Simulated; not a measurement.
## Mg on Au(110): change of the work function

Aim: the work function of Au(110) at several coverages of Mg (hollow site), and the dipole that each adsorbate carries.

Calculated with an electronic-structure code; plane-wave DFT, PBE-D3(BJ), built-in PAW, in the first sound run; inputs show where later runs differ.

### 1. The starting structure

The cell holds 5 atoms: 5 Au. Cell: a = 4.080 Å, b = 2.885 Å, c = 23.770 Å, α = 90.0°, β = 90.0°, γ = 90.0°. Vacuum lies along c.

### 2. The clean slab

The bare slab comes first, as the zero from which every change is counted. The two lowest layers are held at bulk places and the upper ones relax. The dipole correction removes the false field that a one-sided slab makes across the periodic vacuum, so each face gets a flat vacuum level of its own.

input.yaml reads:

```yaml
crystal:
  lattice:
    - [4.08, 0.0, 0.0]
    - [0.0, 2.8849956672, 0.0]
    - [0.0, 0.0, 23.7699913345]
  atoms:
    - { symbol: Au, position: [0.0, 0.0, 0.3786286614] }
    - { symbol: Au, position: [0.5, 0.5, 0.4393143307] }
    - { symbol: Au, position: [0.0, 0.0, 0.5] }
    - { symbol: Au, position: [0.5, 0.5, 0.5606856693] }
    - { symbol: Au, position: [0.0, 0.0, 0.6213713386] }
kpoints:
  mp_grid: { grid: [7, 10, 1] }
hamiltonian:
  xc: pbe
  dispersion: d3bj
scf:
  occupations: { method: fermi_dirac, width: 0.1 }
  convergence: { dr2_threshold: 1.0e-08 }
efield:
  axis: 3
  dipole_correction: true
  ramp_position: 0.97
  ramp_width: 0.06
relax:
  f_tol: 0.02
  max_steps: 60
  constraints: [{ sites: [0, 1] }]
output:
  write_potential: true
  write_density: true
  volumetric_format: npy
```

Command:

```
$ dft run input.yaml --threads 4 --pin off --max-ram 12288MiB --backend cpu --events-out ev --progress --plain --runs-dir out
```

Numbers of over 12 decimals in the logs are rounded to 6 here.

The program printed:

```text
Engine: dft, x86_64-unknown-linux-gnu
Pseudopotentials: kind: paw
Pseudopotential: Au, paw, valence charge 19, recommended cutoff 420 eV (normal), Au.paw
Functional definition: PBE
  parameter kappa = 0.804
  parameter beta = 0.066725
  exchange = pbe_x(kappa = kappa, mu = beta*pi^2/3)
  correlation = pbe_c(beta = beta)
Crystal: 5 atoms, lattice volume = 279.791 Å³
Basis set: ecut = 420 eV, 5463 PW (Γ), exchange–correlation on 60×40×320 points (8 copies of the dense FFT grid, shifted against one another)
Bands: 57, of which v1, the nominal top of the filled ones, is band 48 counted from 1 (47 counted from 0)
Symmetry: 4 space group operations
k-points: 24 of 70
Non-local potential: Au, projectors of the file, l = 0: 3, l = 1: 2, l = 2: 2, l = 3: 1
PAW form: soft (Blöchl's): semilocal exchange-correlation on the pseudo side does not see the compensation charge
PAW one-centre angular grid: Au, 590 points (default); XC on 64 Gauss nodes
Initial density: superposition of atomic densities (neutral atoms: chi_scale 0, normalization atom), corrected by the library's trained network
Initial wavefunctions: pseudopotential atomic-orbital guess
Functional: x = pbe(κ = 0.804, μ = 0.219515), c = pbe(β = 0.066725)
SCF iter   1: F=—  HF=-65747.498305 eV  |F-HF|=—  |Δ(HF+E_count)|=         —  Δρ=2.20e-3  dr2=1.01e-1  ethr=1.77e-3  p=0.000 e·Å  D=1.50e-13 V/Å  ΔV_dip=-0.00 eV  dr2_dipole=4.62e-8  V_vac-E_F(+/−)=4.69/4.69 eV  ⟨swp⟩=8.5  Hψ=5885  notcnv=0  defer=17
efield: sawtooth ramp at fractional position 0.9700 (set: `efield.ramp_position`, or a place that a band, a saddle search or an elastic batch's reference lends), width 0.0600; the density the first Hamiltonian is built on has a dipole p = 0.000 e·Å; the dipole correction subtracts the counter field D = 1.50e-13 V/Å, which shifts the + side's vacuum level by -0.00 eV against the − side's; the planar-averaged density in the ramp window peaks in size at 5.0e-6 e/Å³
preconditioner: auto → LDOS  [metal: Δε(μ)=0.060 eV  Ē_g=8.421 eV  σ=0.100 eV  W_gap=0.15  n_scr=52 (ndim 8)  ℏωp=16.5 eV  f_vac=0.631  D(μ)=1.71/eV (n_scr^D=6)  β→1.0]
SCF iter   2: F=—  HF=-65747.508266 eV  |F-HF|=—  |Δ(HF+E_count)|=   9.96e-3  Δρ=2.29e-3  dr2=4.74e-2  ethr=1.06e-4  p=-0.000 e·Å  D=-2.97e-5 V/Å  ΔV_dip=0.00 eV  dr2_dipole=9.21e-8  V_vac-E_F(+/−)=5.08/5.08 eV  ⟨swp⟩=2.6  Hψ=2728  notcnv=0  defer=55
SCF iter   3: F=—  HF=-65747.499508 eV  |F-HF|=—  |Δ(HF+E_count)|=   8.76e-3  Δρ=3.53e-4  dr2=2.35e-4  ethr=4.99e-5  p=-0.000 e·Å  D=-1.08e-5 V/Å  ΔV_dip=0.00 eV  dr2_dipole=1.53e-8  V_vac-E_F(+/−)=5.00/5.00 eV  ⟨swp⟩=2.0  Hψ=2070  notcnv=0  defer=55
SCF iter   4: F=—  HF=-65747.499506 eV  |F-HF|=—  |Δ(HF+E_count)|=   1.85e-6  Δρ=1.24e-4  dr2=4.41e-5  ethr=2.47e-7  p=-0.000 e·Å  D=-2.85e-6 V/Å  ΔV_dip=0.00 eV  dr2_dipole=1.31e-9  V_vac-E_F(+/−)=5.01/5.01 eV  ⟨swp⟩=3.5  Hψ=2949  notcnv=0  defer=55
SCF iter   5: F=—  HF=-65747.499494 eV  |F-HF|=—  |Δ(HF+E_count)|=   1.24e-5  Δρ=3.32e-5  dr2=3.75e-6  ethr=4.64e-8  p=-0.000 e·Å  D=-2.55e-7 V/Å  ΔV_dip=0.00 eV  dr2_dipole=5.89e-11  V_vac-E_F(+/−)=5.01/5.01 eV  ⟨swp⟩=2.0  Hψ=1975  notcnv=0  defer=55
SCF iter   6: F=—  HF=-65747.499532 eV  |F-HF|=—  |Δ(HF+E_count)|=   3.85e-5  Δρ=9.32e-6  dr2=2.35e-7  ethr=3.95e-9  p=-0.000 e·Å  D=-7.86e-8 V/Å  ΔV_dip=0.00 eV  dr2_dipole=9.82e-12  V_vac-E_F(+/−)=5.01/5.01 eV  ⟨swp⟩=2.3  Hψ=2263  notcnv=0  defer=54
SCF iter   7: F=—  HF=-65747.499533 eV  |F-HF|=—  |Δ(HF+E_count)|=   3.52e-7  Δρ=3.52e-6  dr2=6.05e-8  ethr=2.47e-10  p=0.000 e·Å  D=7.70e-10 V/Å  ΔV_dip=-0.00 eV  dr2_dipole=9.23e-14  V_vac-E_F(+/−)=5.01/5.01 eV  ⟨swp⟩=3.1  Hψ=2646  notcnv=0  defer=54
SCF iter   8: F=-65747.499533 eV  HF=-65747.499533 eV  |F-HF|=2.29e-8  |Δ(HF+E_count)|=   9.04e-9  Δρ=8.33e-7  dr2=1.68e-9  ethr=1.05e-11  p=-0.000 e·Å  D=-1.58e-9 V/Å  ΔV_dip=0.00 eV  dr2_dipole=1.27e-14  V_vac-E_F(+/−)=5.01/5.01 eV  ⟨swp⟩=8.2  Hψ=9797  notcnv=0
SCF 1 converged in 8 iterations: F = -65747.499533 eV  dr2 = 1.68e-9
  greatest PAW one-centre occupation: 1.000 electrons in one spin orbital (limit 2), on the Au atom at site 1 (counted from 0), in its partial waves of l = 0
relax step   1: F+E_penalty+E_count = -65747.49953287 eV  Δ(F+E_penalty+E_count) = +0.000e0 eV  max|allowed force component| = 5.948e-1 eV/Å  Δτ_max = 0.0000 Å  (8 SCF iters, accepted)
Initial density: handed on by an earlier stage of this run
Initial wavefunctions: those handed on with the density
iter 1 solved again at ethr=7.27e-5 eV; its pass at ethr=3.10e-3 eV (dr2=6.91e-2 eV) is discarded
SCF iter   1: F=—  HF=-65747.549568 eV  |F-HF|=—  |Δ(HF+E_count)|=         —  Δρ=4.60e-3  dr2=6.65e-2  ethr=7.27e-5  p=0.000 e·Å  D=1.10e-6 V/Å  ΔV_dip=-0.00 eV  dr2_dipole=5.53e-3  V_vac-E_F(+/−)=5.03/5.03 eV  ⟨swp⟩=1.9  Hψ=5541  notcnv=0  defer=53
efield: sawtooth ramp at fractional position 0.9700 (set: `efield.ramp_position`, or a place that a band, a saddle search or an elastic batch's reference lends), width 0.0600; the density the first Hamiltonian is built on has a dipole p = 0.000 e·Å; the dipole correction subtracts the counter field D = 1.10e-6 V/Å, which shifts the + side's vacuum level by -0.00 eV against the − side's; the planar-averaged density in the ramp window peaks in size at 4.1e-6 e/Å³
preconditioner: auto → LDOS  [metal: Δε(μ)=0.059 eV  Ē_g=8.444 eV  σ=0.100 eV  W_gap=0.14  n_scr=52 (ndim 8)  ℏωp=16.5 eV  f_vac=0.628  D(μ)=1.65/eV (n_scr^D=6)  β→1.0]
SCF iter   2: F=—  HF=-65747.551124 eV  |F-HF|=—  |Δ(HF+E_count)|=   1.56e-3  Δρ=2.86e-3  dr2=6.85e-2  ethr=7.00e-5  p=0.006 e·Å  D=3.73e-3 V/Å  ΔV_dip=-0.09 eV  dr2_dipole=7.51e-3  V_vac-E_F(+/−)=4.91/5.00 eV  ⟨swp⟩=2.0  Hψ=2482  notcnv=0  defer=53
SCF iter   3: F=—  HF=-65747.536897 eV  |F-HF|=—  |Δ(HF+E_count)|=   1.42e-2  Δρ=6.08e-4  dr2=1.09e-3  ethr=7.00e-5  p=0.001 e·Å  D=4.79e-4 V/Å  ΔV_dip=-0.01 eV  dr2_dipole=1.56e-5  V_vac-E_F(+/−)=5.00/5.01 eV  ⟨swp⟩=2.0  Hψ=2135  notcnv=0  defer=53
SCF iter   4: F=—  HF=-65747.536687 eV  |F-HF|=—  |Δ(HF+E_count)|=   2.10e-4  Δρ=2.15e-4  dr2=1.67e-4  ethr=1.15e-6  p=0.001 e·Å  D=6.55e-4 V/Å  ΔV_dip=-0.02 eV  dr2_dipole=1.87e-6  V_vac-E_F(+/−)=4.98/5.00 eV  ⟨swp⟩=2.8  Hψ=2601  notcnv=0  defer=53
SCF iter   5: F=—  HF=-65747.536659 eV  |F-HF|=—  |Δ(HF+E_count)|=   2.74e-5  Δρ=5.17e-5  dr2=9.60e-6  ethr=1.76e-7  p=0.001 e·Å  D=5.55e-4 V/Å  ΔV_dip=-0.01 eV  dr2_dipole=5.67e-7  V_vac-E_F(+/−)=4.99/5.00 eV  ⟨swp⟩=2.0  Hψ=1971  notcnv=0  defer=53
SCF iter   6: F=—  HF=-65747.536667 eV  |F-HF|=—  |Δ(HF+E_count)|=   7.46e-6  Δρ=1.31e-5  dr2=7.04e-7  ethr=1.01e-8  p=0.001 e·Å  D=5.29e-4 V/Å  ΔV_dip=-0.01 eV  dr2_dipole=4.95e-8  V_vac-E_F(+/−)=4.99/5.00 eV  ⟨swp⟩=2.1  Hψ=2194  notcnv=0  defer=57
SCF iter   7: F=—  HF=-65747.536667 eV  |F-HF|=—  |Δ(HF+E_count)|=   3.18e-7  Δρ=3.31e-6  dr2=2.68e-8  ethr=7.41e-10  p=0.001 e·Å  D=5.31e-4 V/Å  ΔV_dip=-0.01 eV  dr2_dipole=1.79e-10  V_vac-E_F(+/−)=4.99/5.00 eV  ⟨swp⟩=2.3  Hψ=2256  notcnv=0  defer=57
SCF iter   8: F=-65747.536667 eV  HF=-65747.536667 eV  |F-HF|=9.07e-9  |Δ(HF+E_count)|=   9.34e-8  Δρ=8.79e-7  dr2=2.45e-9  ethr=1.05e-11  p=0.001 e·Å  D=5.35e-4 V/Å  ΔV_dip=-0.01 eV  dr2_dipole=8.29e-12  V_vac-E_F(+/−)=4.99/5.00 eV  ⟨swp⟩=10.1  Hψ=9586  notcnv=0
SCF 2 converged in 8 iterations: F = -65747.536667 eV  dr2 = 2.45e-9
relax step   2: F+E_penalty+E_count = -65747.53666716 eV  Δ(F+E_penalty+E_count) = -3.713e-2 eV  max|allowed force component| = 1.399e-1 eV/Å  Δτ_max = 0.1948 Å  (8 SCF iters, accepted)
SCF iter   1: F=—  HF=-65747.539784 eV  |F-HF|=—  |Δ(HF+E_count)|=         —  Δρ=1.02e-3  dr2=2.94e-3  ethr=3.25e-5  p=0.001 e·Å  D=5.36e-4 V/Å  ΔV_dip=-0.01 eV  dr2_dipole=9.93e-5  V_vac-E_F(+/−)=4.98/5.00 eV  ⟨swp⟩=3.3  Hψ=3317  notcnv=0  defer=57
efield: sawtooth ramp at fractional position 0.9700 (set: `efield.ramp_position`, or a place that a band, a saddle search or an elastic batch's reference lends), width 0.0600; the density the first Hamiltonian is built on has a dipole p = 0.001 e·Å; the dipole correction subtracts the counter field D = 5.36e-4 V/Å, which shifts the + side's vacuum level by -0.01 eV against the − side's; the planar-averaged density in the ramp window peaks in size at 3.7e-6 e/Å³
preconditioner: auto → LDOS  [metal: Δε(μ)=0.035 eV  Ē_g=8.447 eV  σ=0.100 eV  W_gap=0.09  n_scr=52 (ndim 8)  ℏωp=16.5 eV  f_vac=0.629  D(μ)=1.66/eV (n_scr^D=6)  β→1.0]
SCF iter   2: F=—  HF=-65747.539974 eV  |F-HF|=—  |Δ(HF+E_count)|=   1.90e-4  Δρ=6.51e-4  dr2=3.33e-3  ethr=3.09e-6  p=0.000 e·Å  D=2.36e-5 V/Å  ΔV_dip=-0.00 eV  dr2_dipole=1.91e-4  V_vac-E_F(+/−)=5.01/5.01 eV  ⟨swp⟩=2.2  Hψ=2721  notcnv=0  defer=57
SCF iter   3: F=—  HF=-65747.539280 eV  |F-HF|=—  |Δ(HF+E_count)|=   6.93e-4  Δρ=1.74e-4  dr2=1.16e-4  ethr=3.09e-6  p=0.001 e·Å  D=5.87e-4 V/Å  ΔV_dip=-0.01 eV  dr2_dipole=7.88e-7  V_vac-E_F(+/−)=4.99/5.00 eV  ⟨swp⟩=2.0  Hψ=2147  notcnv=0  defer=57
SCF iter   4: F=—  HF=-65747.539250 eV  |F-HF|=—  |Δ(HF+E_count)|=   3.01e-5  Δρ=5.69e-5  dr2=1.29e-5  ethr=1.22e-7  p=0.001 e·Å  D=4.70e-4 V/Å  ΔV_dip=-0.01 eV  dr2_dipole=5.96e-7  V_vac-E_F(+/−)=4.99/5.00 eV  ⟨swp⟩=3.5  Hψ=2971  notcnv=0  defer=57
SCF iter   5: F=—  HF=-65747.539237 eV  |F-HF|=—  |Δ(HF+E_count)|=   1.28e-5  Δρ=1.17e-5  dr2=5.25e-7  ethr=1.35e-8  p=0.001 e·Å  D=4.59e-4 V/Å  ΔV_dip=-0.01 eV  dr2_dipole=2.87e-8  V_vac-E_F(+/−)=4.99/5.00 eV  ⟨swp⟩=2.2  Hψ=2031  notcnv=0  defer=57
SCF iter   6: F=—  HF=-65747.539276 eV  |F-HF|=—  |Δ(HF+E_count)|=   3.89e-5  Δρ=3.40e-6  dr2=4.80e-8  ethr=5.53e-10  p=0.001 e·Å  D=4.56e-4 V/Å  ΔV_dip=-0.01 eV  dr2_dipole=2.44e-9  V_vac-E_F(+/−)=4.99/5.00 eV  ⟨swp⟩=2.5  Hψ=2681  notcnv=0  defer=57
SCF iter   7: F=-65747.539276 eV  HF=-65747.539276 eV  |F-HF|=8.92e-9  |Δ(HF+E_count)|=   3.53e-8  Δρ=6.41e-7  dr2=1.22e-9  ethr=1.05e-11  p=0.001 e·Å  D=4.51e-4 V/Å  ΔV_dip=-0.01 eV  dr2_dipole=5.03e-11  V_vac-E_F(+/−)=4.99/5.00 eV  ⟨swp⟩=10.3  Hψ=9589  notcnv=0
SCF 3 converged in 7 iterations: F = -65747.539276 eV  dr2 = 1.22e-9
relax step   3: F+E_penalty+E_count = -65747.53927639 eV  Δ(F+E_penalty+E_count) = -2.609e-3 eV  max|allowed force component| = 7.606e-3 eV/Å  Δτ_max = 0.0436 Å  (7 SCF iters, accepted)
NSCF: frozen V_eff on 24 k-points
the band table was solved once a step of the walk had ended and its energy, with any forces and stress, was formed, with the checks that follow a solve (7587 applications of the Hamiltonian). They found nothing against the state; the energy, forces and stress were not computed again (output.eigenvalues in the input reference)
WARN: The output density's exchange-correlation potential varies sharply where the density is thin. Do not read a vacuum level from v_tot or v_xc, or from such a field of the output density. On a cell that repeats whose density bears no net charge and no dipole along the vacuum's axis use v_es (v_loc + v_h of the components); under efield.dipole_correction with no amplitude use v_es + v_field, which holds any externa [...]
SCF converged after 7 iterations
Free energy (F): -65747.539276 eV
Harris-Foulkes:  -65747.539276 eV  (|F-HF|=8.92e-9)
Internal energy: -65747.485403 eV  (E = F + TS)
E sigma→0 (E₀):  -65747.512340 eV
Entropy (-TS):   -0.053873 eV (-10.775 meV/atom)
Fermi energy:    2.742410 eV
Dipole field:    D = 0.000443 V/Å  (p = 0.000685 e·Å, saw-weighted, corrected)
Work function:   Φ+ = 4.9927 eV   Φ− = 5.0033 eV
Levels:          The Fermi level and band energies are counted from a zero that moves with the ramp; work functions are not
--- Per-component energies (eV) ---
  E_band       = -2688.933894
  E_kinetic    = 3021.960441
  E_local      = -141088.380457  (includes V_loc(G=0)·N_el)
  E_nonlocal   = 372.510073
  E_hartree    = 69093.247936
  E_xc         = -1136.620791
  E_vxc        = -1371.213969  (∫ρ·V_xc dr)
  E_paw        = -48534.899057  (= ΣΔE_a)
  E_vpaw       = -1810.319169  (= ΣTr[D̂ρ^β])
  E_aug_tail   = 0.007268  (compensation charges beyond the density's cutoff)
  E_efield     = 0.000000  (sawtooth field / dipole correction)
  E_vefield    = -0.002164  (∫n·V_field dr)
  E_ewald      = 52526.917499
  E_disp       = -2.228316  (pairwise vdW)
  E_smearing   = -0.053873  (= −TS)
  E_closure    = 0.000000  (closes the sum)
  Σ components = -65747.539276   (vs F -65747.539276, Δ=0.00e0)
--- Forces (eV/Å), atoms counted from 1 ---
  atom   1  Au     0.00000000    -0.00000000     0.23919248
  atom   2  Au     0.00000000     0.00000000    -0.24489553
  atom   3  Au    -0.00000000     0.00000000    -0.00193527
  atom   4  Au    -0.00000000    -0.00000000     0.00760591
  atom   5  Au    -0.00000000    -0.00000000     0.00003511
  max |Σ_I F_I| component: 2.69e-6 eV/Å
--- Band table (eV; the first three rows and the last of 24) ---
  k-point 0: bands = [... 44 lower, 0.7999, 0.9447, 1.2149, 1.3743, 3.2606, 5.4145, 5.9909, 7.4643, ... 5 higher]
  k-point 1: bands = [... 44 lower, 0.6986, 0.9663, 1.1346, 1.4772, 3.5019, 6.0125, 6.2101, 7.6552, ... 5 higher]
  k-point 2: bands = [... 44 lower, 0.6334, 0.8904, 1.2160, 1.7784, 4.1396, 6.7669, 7.4253, 8.0624, ... 5 higher]
  k-point 23: bands = [... 44 lower, 1.1509, 3.2715, 3.4744, 5.5699, 5.6458, 6.2417, 6.2986, 6.6329, ... 5 higher]
--- Relaxed structure (3 steps of the walk, 3 accepted, 0 SCFs on fresh bases) ---
  F+E_penalty+E_count = -65747.53927639 eV   max|allowed force component| = 7.606e-3 eV/Å
  atoms:
    - { symbol: Au, position: [0.0, 0.0, 0.3786286614] }
    - { symbol: Au, position: [0.5, 0.500000, 0.439314] }
    - { symbol: Au, position: [0, 0, 0.501963] }
    - { symbol: Au, position: [0.5, 0.500000, 0.567048] }
    - { symbol: Au, position: [0, 0, 0.623866] }
```

Elapsed: 31 s, on 4 threads of Intel Xeon Platinum 8259CL at 2.50GHz (Skylake/Cascade Lake), shared host; peak memory 0.81 GiB.

The steps of the relaxation:

| step | energy less that of the first step (eV) | largest force component (eV/Å) |
| --- | --- | --- |
| 1 | 0.0000 | 0.5948 |
| 2 | -0.0371 | 0.1399 |
| 3 | -0.0397 | 0.0076 |

Forces are held to the 4 operations that the run works with; a distortion that breaks them can't arise in this run.

The atoms that moved most (Å):

| atom | dx | dy | dz | length |
| --- | --- | --- | --- | --- |
| Au4 | 0.000 | 0.000 | 0.151 | 0.151 |
| Au5 | 0.000 | 0.000 | 0.059 | 0.059 |
| Au3 | 0.000 | 0.000 | 0.047 | 0.047 |

Final coordinates:

```xyz
5
Lattice="4.0800 0.0000 0.0000 0.0000 2.8850 0.0000 0.0000 0.0000 23.7700" Properties=species:S:1:pos:R:3
Au    0.0000    0.0000    9.0000
Au    2.0400    1.4425   10.4425
Au    0.0000    0.0000   11.9317
Au    2.0400    1.4425   13.4787
Au    0.0000    0.0000   14.8293
```

Numbers from this step:

* energy at zero smearing: -65747.5123 eV
* work function, upper face: 4.993 eV
* dipole along the normal: 6.85e-4 e·Å

Running mean over 1.442 Å of the planar mean; the ramp of the sawtooth is left out. Electron's electrostatic potential energy less the Fermi level against z:

| z (Å) | electron's electrostatic potential energy less the Fermi level (eV) |
| --- | --- |
| 3.0 | 5.00 |
| 3.5 | 5.00 |
| 4.0 | 5.00 |
| 4.5 | 5.00 |
| 5.0 | 5.00 |
| 5.5 | 5.00 |
| 6.0 | 4.99 |
| 6.5 | 4.94 |
| 7.0 | 4.73 |
| 7.5 | 3.81 |
| 8.0 | 0.726 |
| 8.5 | -3.70 |
| 9.0 | -7.01 |
| 9.5 | -8.09 |
| 10.0 | -8.33 |
| 10.5 | -8.31 |
| 11.0 | -8.19 |
| 11.5 | -8.18 |
| 12.0 | -8.06 |
| 12.5 | -7.74 |
| 13.0 | -7.84 |
| 13.5 | -8.61 |
| 14.0 | -9.07 |
| 14.5 | -8.63 |
| 15.0 | -6.45 |
| 15.5 | -2.26 |
| 16.0 | 2.02 |
| 16.5 | 4.30 |
| 17.0 | 4.82 |
| 17.5 | 4.95 |
| 18.0 | 4.98 |
| 18.5 | 4.99 |
| 19.0 | 4.99 |
| 19.5 | 4.99 |
| 20.0 | 4.99 |
| 20.5 | 4.99 |

The relaxation took 3 steps and lowered the energy by 0.040 eV; the largest force on the free atoms ends at 0.0076 eV/Å.

The work function of the upper face is 4.99 eV.

(Continued in part 2 of 5.)

[Logs are printed without paths, hosts, clocks, repeated set-up lines and the standing remarks that a program may print on its own settings, such as how far it seeks lower states.]

[Hosts, paths, dates, database ids (printed as entryN), source tags and the programs' standing remarks are cut or masked in the printed files.]

[Maps of the electrostatic potential energy from the program leave out the sawtooth potential of an applied field or a dipole correction, so their vacuum need not be flat; planar profiles and work functions include it.]
